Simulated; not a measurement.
BeS built on the zincblende prototype, relaxed with r2SCAN, was run in a plane-wave code under altered settings. All numbers are computed, without spin polarisation but where a row says otherwise.

```yaml
crystal:
  lattice:
    - [0.00000, 2.43431, 2.43431]
    - [2.43431, 0.00000, 2.43431]
    - [2.43431, 2.43431, 0.00000]
  atoms:
    - { symbol: Be, position: [0.00000, 0.00000, 0.00000] }
    - { symbol: S, position: [0.25000, 0.25000, 0.25000] }
```

The base run's other keys:
```yaml
kpoints:
  mp_grid: { grid: [6, 6, 6] }
hamiltonian:
  xc: pbe
scf:
  occupations: { method: fixed }
  n_extra_bands: 4
```

It takes 6 iterations with 537 plane waves at 420 eV and 16 k points, and leaves a mean stress of +0.47 GPa. The gap over this mesh is 3.134 eV. It ran on 4 threads of Arm Neoverse V1 (shared host).

Outcomes, with energy and stress as changes against the base:
```csv
setting,outcome,ΔF (meV/atom),Δ mean stress (GPa),gap on the mesh (eV),iterations,wall time
scf.occupations: methfessel_paxton 1.5,converged,+8.2,-0.03,3.129,6,0.33 s
"kpoints.mp_grid.grid: [8, 8, 1]","converged, warned",+1133,+13.76,2.978,7,0.32 s
basis.ecutwfc: 500,converged,-0.1,0.00,3.134,6,0.36 s
scf.occupations: cold 0.2,converged,0.0,0.00,3.134,5,0.28 s
basis.ecutwfc: -100,refused,–,–,–,–,0.03 s
scf.mixing.preconditioner: none,converged,0.0,0.00,3.134,6,0.29 s
scf.convergence.dr2_threshold: 0.0001,"converged, warned",0.0,0.0,3.134,6,0.3 s
magnetization.initial_magnetization: 2.0,refused,–,–,–,–,0.04 s
scf.mixing.beta: 1.0,converged,0.0,0.00,3.134,6,0.3 s
scf.occupations: fermi_dirac 0.5,converged,-3.6,0.00,3.136,6,0.29 s
basis.ecutrho_ratio: 8,converged,0.0,0.00,3.134,6,0.34 s
basis.ecutrho_ratio: 2,"converged, warned",0.0,0.00,3.134,6,0.27 s
hamiltonian.xc: scan,refused,–,–,–,–,0.01 s
hamiltonian.xc: hse6,refused,–,–,–,–,0.01 s
```
A dash marks a value that wasn't obtained or can't be compared. Stress is positive in compression. Its mean hides that meshes of lower symmetry stress the axes unequally. The base took 0.34 s.

- scf.occupations: methfessel_paxton 1.5. The free energy moves by +8.2 meV an atom, the mean stress by -0.03 GPa and the gap on the mesh by -0.005 eV (to 3.129). The term −TS is +47 meV an atom, of a sign that arises since this scheme's broadening is partly negative. A width of 1.5 eV moves electrons across a gap of 3.13 eV: this is no longer the ground state.
- kpoints.mp_grid.grid: [8, 8, 1]. The free energy moves by +1133 meV an atom, the mean stress by +13.76 GPa and the gap on the mesh by -0.156 eV (to 2.978). The mesh breaks the crystal's symmetry, so the stress, and any force that symmetry no longer fixes, lose it too. The mesh is too coarse. Warned: symmetry narrowed by mesh.
- basis.ecutwfc: -100. It is rejected at once. Error: invalid value for `basis.ecutwfc`: must be finite and > 0; got -100 eV
- scf.convergence.dr2_threshold: 0.0001. It converges in 6 iterations, as the base does. Even so loose a threshold leaves the results unchanged here, which can't be counted on. Warned: force scf threshold loose, stress scf threshold loose.
- magnetization.initial_magnetization: 2.0. It is rejected at once. Error: inconsistent input (scf.occupations.method, magnetization): a σ = 0 step fill (method: fixed, or a smearing width below the step floor) with no hard lock on the total moment puts the same N_el/2 bands in each spin channel, which gives a total moment of zero, but the starting moments sum to +2.0000 μB […]
- scf.occupations: fermi_dirac 0.5. The free energy moves by -3.6 meV an atom, the mean stress by 0.00 GPa and the gap on the mesh by +0.002 eV (to 3.136). The term −TS is -21 meV an atom. A width of 0.5 eV moves electrons across a gap of 3.13 eV: this is no longer the ground state.
- basis.ecutrho_ratio: 2. Energy, stress and gap stay within 1 meV an atom, 0.1 GPa and 0.005 eV of the base. The result hardly depends on this setting here. Warned: cutoff below recommended.
- hamiltonian.xc: scan. The program doesn't start. Error: YAML parse error: line 12 column 7: hamiltonian.xc: unknown variant `scan`, expected one of […]
- hamiltonian.xc: hse6. The input is refused before any iteration. Error: YAML parse error: line 12 column 7: hamiltonian.xc: unknown variant `hse6`, expected one of […]

Within 1 meV an atom, 0.1 GPa and 0.005 eV of the base stay: basis.ecutwfc: 500; scf.occupations: cold 0.2; scf.mixing.preconditioner: none; scf.convergence.dr2_threshold: 0.0001; scf.mixing.beta: 1.0; basis.ecutrho_ratio: 8; basis.ecutrho_ratio: 2.
